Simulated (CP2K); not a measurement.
# CsI at PBE/SZV: moving one setting at a time, part 2 of 2

Aim: start from a run with usual settings and see what each changed setting does to the results.

CP2K 2026.2. The steps go on from the part before.

## Step 6: Change: KPOINTS = 2x2x2

Contents of run.inp:

```
&GLOBAL
 PROJECT run
 RUN_TYPE ENERGY_FORCE
 PRINT_LEVEL LOW
&END GLOBAL
&FORCE_EVAL
 METHOD QS
 STRESS_TENSOR ANALYTICAL
 &DFT
  BASIS_SET_FILE_NAME BASIS_MOLOPT
  POTENTIAL_FILE_NAME GTH_POTENTIALS
  &QS
   EXTRAPOLATION USE_GUESS
  &END QS
  &MGRID
   CUTOFF 350
   REL_CUTOFF 50
  &END MGRID
  &XC
   &XC_FUNCTIONAL PBE
   &END XC_FUNCTIONAL
  &END XC
  &KPOINTS
   SCHEME MONKHORST-PACK 2 2 2
   SYMMETRY F
   FULL_GRID F
  &END KPOINTS
  &SCF
   ADDED_MOS 8
   EPS_SCF 1e-6
   MAX_SCF 80
   &DIAGONALIZATION
   &END DIAGONALIZATION
   &MIXING
    METHOD BROYDEN_MIXING
    ALPHA 0.3
   &END MIXING
   &SMEAR
    METHOD FERMI_DIRAC
    ELECTRONIC_TEMPERATURE [K] 232
   &END SMEAR
   &PRINT
    &ITERATION_INFO
    &END ITERATION_INFO
   &END PRINT
  &END SCF
  &PRINT
   &BAND_STRUCTURE
    FILE_NAME bands.bs
    ADDED_MOS 6
    &KPOINT_SET
     UNITS B_VECTOR
     SPECIAL_POINT 0.00000000 0.00000000 0.00000000
     NPOINTS 0
    &END KPOINT_SET
    &KPOINT_SET
     UNITS B_VECTOR
     SPECIAL_POINT 0.00000000 0.50000000 0.00000000
     NPOINTS 0
    &END KPOINT_SET
    &KPOINT_SET
     UNITS B_VECTOR
     SPECIAL_POINT 0.50000000 0.50000000 0.00000000
     NPOINTS 0
    &END KPOINT_SET
    &KPOINT_SET
     UNITS B_VECTOR
     SPECIAL_POINT 0.50000000 0.50000000 0.50000000
     NPOINTS 0
    &END KPOINT_SET
    &KPOINT_SET
     UNITS B_VECTOR
     SPECIAL_POINT 0.00000000 0.50000000 0.50000000
     NPOINTS 0
    &END KPOINT_SET
   &END BAND_STRUCTURE
  &END PRINT
 &END DFT
 &SUBSYS
  &CELL
   A 4.60813963 0.00000000 0.00000000
   B 0.00000000 4.60813963 0.00000000
   C 0.00000000 -0.00000000 4.60813963
  &END CELL
  &COORD
   SCALED
   Cs -0.00000000 -0.00000000 0.00000000
   I 0.50000000 0.50000000 0.50000000
  &END COORD
  &KIND Cs
   BASIS_SET SZV-MOLOPT-SR-GTH
   POTENTIAL GTH-PBE
  &END KIND
  &KIND I
   BASIS_SET SZV-MOLOPT-SR-GTH
   POTENTIAL GTH-PBE
  &END KIND
 &END SUBSYS
 &PRINT
  &STRESS_TENSOR
  &END STRESS_TENSOR
  &FORCES
  &END FORCES
 &END PRINT
&END FORCE_EVAL
```

On the command line:

```sh
$ cp2k.psmp -i run.inp
```

Output, cut to the lines that bear on the results:

```text
[...]
 CP2K| version string:                                       CP2K version 2026.2
[...]
                             - Atoms:                                          2
[...]
                             - Spherical basis functions:                      9
[...]
 Number of electrons:                                                         16
[...]
     1 NoMix/Diag. 0.30E+00    0.1     2.03504927       -31.7326996213 -3.17E+01
[...]
    10 Broy./Diag. 0.30E+00    0.1     0.00000003       -31.6738549699 -1.15E-06
  *** SCF run converged in    10 steps ***
[...]
  Overlap energy of the core charge distribution:               0.00000000000000
  Self energy of the core charge distribution:                -66.99751304629606
  Core Hamiltonian energy:                                     13.70317418927464
  Hartree energy:                                              27.22342845084164
  Exchange-correlation energy:                                 -5.60294456373134
  Electronic entropic energy:                                  -0.00000000000000
  Fermi energy:                                                 0.19782865857022
  Total energy:                                               -31.67385496991113
  Total energy (extrapolated to T->0):                        -31.67385496991113
[...]
 ENERGY| Total FORCE_EVAL ( QS ) energy [hartree]            -31.673855771850356
 FORCES| Atomic forces [hartree/bohr]
 FORCES|   Atom     x               y               z               |f|
 FORCES|      1  1.23243056E-10  1.23240605E-10  1.23242437E-10   2.13461462E-10
 FORCES|      2  4.72622596E-11  4.72604633E-11  4.72598325E-11   8.18581965E-11
 FORCES| Sum     1.70505316E-10  1.70501069E-10  1.70502270E-10
 FORCES| Total atomic force                                       2.95319659E-10
 STRESS| Analytical stress tensor [bar]
 STRESS|                        x                   y                   z
 STRESS|      x        1.65337686254E+04   6.82347901373E-05   6.82346715932E-05
 STRESS|      y        6.82347901373E-05   1.65337686254E+04   6.82348026535E-05
 STRESS|      z        6.82346715932E-05   6.82348026535E-05   1.65337686254E+04
 STRESS| 1/3 Trace                                             1.65337686254E+04
 STRESS| Determinant                                           4.51976200915E+12
[...]
```

It took 1.6 s on 2 threads of Arm Neoverse V2, shared host; peak memory 0.22 GiB.

Against the reference run the gap moves by +0.13 eV and the energy by -109.4 meV/atom.

## Step 7: Change: EPS_SCF = 1e-4

run.inp, as its differences from that of step 6:

```diff
@@ -23,3 +23,3 @@
   &KPOINTS
-   SCHEME MONKHORST-PACK 2 2 2
+   SCHEME MONKHORST-PACK 5 5 5
    SYMMETRY F
@@ -29,3 +29,3 @@
    ADDED_MOS 8
-   EPS_SCF 1e-6
+   EPS_SCF 1e-4
    MAX_SCF 80
```

On the command line:

```sh
$ cp2k.psmp -i run.inp
```

Output, cut to the lines that bear on the results:

```text
[...]
 CP2K| version string:                                       CP2K version 2026.2
[...]
                             - Atoms:                                          2
[...]
                             - Spherical basis functions:                      9
[...]
 Number of electrons:                                                         16
[...]
     1 NoMix/Diag. 0.30E+00    0.1     0.76006448       -31.7326996213 -3.17E+01
[...]
     8 Broy./Diag. 0.30E+00    0.2     0.00000466       -31.6658466391 -3.32E-05
  *** SCF run converged in     8 steps ***
[...]
  Overlap energy of the core charge distribution:               0.00000000000000
  Self energy of the core charge distribution:                -66.99751304629606
  Core Hamiltonian energy:                                     13.74599350442355
  Hartree energy:                                              27.20065735208150
  Exchange-correlation energy:                                 -5.61498444932658
  Electronic entropic energy:                                  -0.00000000000000
  Fermi energy:                                                 0.18762989783679
  Total energy:                                               -31.66584663911759
  Total energy (extrapolated to T->0):                        -31.66584663911759
[...]
 ENERGY| Total FORCE_EVAL ( QS ) energy [hartree]            -31.665813578042219
 FORCES| Atomic forces [hartree/bohr]
 FORCES|   Atom     x               y               z               |f|
 FORCES|      1  1.22895440E-10  1.22896438E-10  1.22899690E-10   2.12864176E-10
 FORCES|      2  5.42083065E-11  5.42099176E-11  5.42066607E-11   9.38915210E-11
 FORCES| Sum     1.77103746E-10  1.77106355E-10  1.77106351E-10
 FORCES| Total atomic force                                       3.06755697E-10
 STRESS| Analytical stress tensor [bar]
 STRESS|                        x                   y                   z
 STRESS|      x        2.18383514360E+04   6.35818246534E-05   6.35814280311E-05
 STRESS|      y        6.35818246534E-05   2.18383514360E+04   6.35813396494E-05
 STRESS|      z        6.35814280311E-05   6.35813396494E-05   2.18383514360E+04
 STRESS| 1/3 Trace                                             2.18383514360E+04
 STRESS| Determinant                                           1.04150066582E+13
[...]
```

It took 1.9 s on 2 threads of Arm Neoverse V2, shared host; peak memory 0.22 GiB.

Against the reference run the gap moves by 0.00 eV and the energy by 0.0 meV/atom.

## Step 8: Change: ELECTRONIC_TEMPERATURE = 20000

run.inp, as its differences from that of step 7:

```diff
@@ -29,3 +29,3 @@
    ADDED_MOS 8
-   EPS_SCF 1e-4
+   EPS_SCF 1e-6
    MAX_SCF 80
@@ -39,3 +39,3 @@
     METHOD FERMI_DIRAC
-    ELECTRONIC_TEMPERATURE [K] 232
+    ELECTRONIC_TEMPERATURE [K] 20000
    &END SMEAR
```

On the command line:

```sh
$ cp2k.psmp -i run.inp
```

Output, cut to the lines that bear on the results:

```text
[...]
 CP2K| version string:                                       CP2K version 2026.2
[...]
                             - Atoms:                                          2
[...]
                             - Spherical basis functions:                      9
[...]
 Number of electrons:                                                         16
[...]
     1 NoMix/Diag. 0.30E+00    0.1     0.21694723       -31.7326996213 -3.17E+01
[...]
    10 Broy./Diag. 0.30E+00    0.2     0.00000007       -31.7211075592 -8.03E-08
  *** SCF run converged in    10 steps ***
[...]
  Overlap energy of the core charge distribution:               0.00000000000000
  Self energy of the core charge distribution:                -66.99751304629606
  Core Hamiltonian energy:                                     13.78708675155943
  Hartree energy:                                              27.21257623769264
  Exchange-correlation energy:                                 -5.57651939559733
  Electronic entropic energy:                                  -0.14673811375061
  Fermi energy:                                                 0.24596150864188
  Total energy:                                               -31.72110755917065
  Total energy (extrapolated to T->0):                        -31.64773850229535
[...]
 ENERGY| Total FORCE_EVAL ( QS ) energy [hartree]            -31.721108093866285
 FORCES| Atomic forces [hartree/bohr]
 FORCES|   Atom     x               y               z               |f|
 FORCES|      1  1.15251195E-10  1.15250988E-10  1.15247019E-10   1.99618395E-10
 FORCES|      2  6.00460525E-11  6.00471057E-11  6.00461486E-11   1.04003477E-10
 FORCES| Sum     1.75297248E-10  1.75298094E-10  1.75293168E-10
 FORCES| Total atomic force                                       3.03621873E-10
 STRESS| Analytical stress tensor [bar]
 STRESS|                        x                   y                   z
 STRESS|      x        7.08947295395E+04   6.84870560113E-05   6.84866281496E-05
 STRESS|      y        6.84870560113E-05   7.08947295395E+04   6.84864041433E-05
 STRESS|      z        6.84866281496E-05   6.84864041433E-05   7.08947295395E+04
 STRESS| 1/3 Trace                                             7.08947295395E+04
 STRESS| Determinant                                           3.56321354097E+14
[...]
```

It took 2.2 s on 2 threads of Arm Neoverse V2, shared host; peak memory 0.22 GiB.

Against the reference run the gap moves by +0.42 eV and the energy by -752.3 meV/atom. At a high electronic temperature the free energy holds a large −TS term.

## Step 9: Results

What follows sums up all 2 parts.

| change | ends | gap (eV) | energy (meV/atom) | pressure (GPa) | time |
| --- | --- | --- | --- | --- | --- |
| none | converged | 3.37 | 0 | 2.2 | 2.2 s |
| CUTOFF = 1000 | converged | 0.00 | 0.0 | 0.0 | 5.8 s |
| ALPHA = 0.6 | converged | 0.00 | 0.0 | 0.0 | 1.9 s |
| XC_FUNCTIONAL = OLYP | converged | +0.74 | – | +1.9 | 2.1 s |
| KPOINTS = 2x2x2 | converged | +0.13 | -109.4 | -0.5 | 1.6 s |
| EPS_SCF = 1e-4 | converged | 0.00 | 0.0 | 0.0 | 1.9 s |
| ELECTRONIC_TEMPERATURE = 20000 | converged | +0.42 | -752.3 | +4.9 | 2.2 s |

The first row holds values, the others changes from it. Keys are the program's: temperature in eV (tblite) or K (CP2K), cutoffs in Ry, CUTOFP in Å. Among the numerical settings, ELECTRONIC_TEMPERATURE = 20000 moves the energy most (-752.3 meV/atom). The changed runs test settings; they are no properties of the crystal.
